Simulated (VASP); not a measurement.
# Mg: self-consistent run

Mg, I4/mmm (no. 139), 1 atom in the cell. RPBE; PAW potentials Mg (PBE set).

What the run is for: stress.

## Input

INCAR:
```
SYSTEM = Mg
GGA = RP
ISMEAR = 0
SIGMA = 0.04
LWAVE = .False.
LCHARG = .False.
ISIF = 2
PREC = Accurate
LASPH = .True.
LREAL = .False.
ALGO = Normal
EDIFF = 1E-8
NELM = 120
GGA_COMPAT = .False.
ENCUT = 600
NBANDS = 19
```

KPOINTS:
```
Automatic mesh
0
Gamma
  21 21 21
  0 0 0
```

POSCAR:
```
Mg
1.0
   -1.8359916300      1.8359916300      1.6961980602
    1.8359916300     -1.8359916300      1.6961980602
    1.8359916300      1.8359916300     -1.6961980602
Mg
1
Direct
    0.0000000000      0.0000000000      0.0000000000
```

Commands:
```
cat potpaw_PBE.64/Mg/POTCAR > POTCAR
mpirun -np 1 vasp_std > vasp.out
```

## Result

- Pressure (GPa): 1.10
- Gap on the mesh (eV): 0.000
- Fermi level (eV): 2.780

VASP 6.6.1 took 227 s on 1 core (AMD EPYC 9R45 (Zen 5)), a shared host.
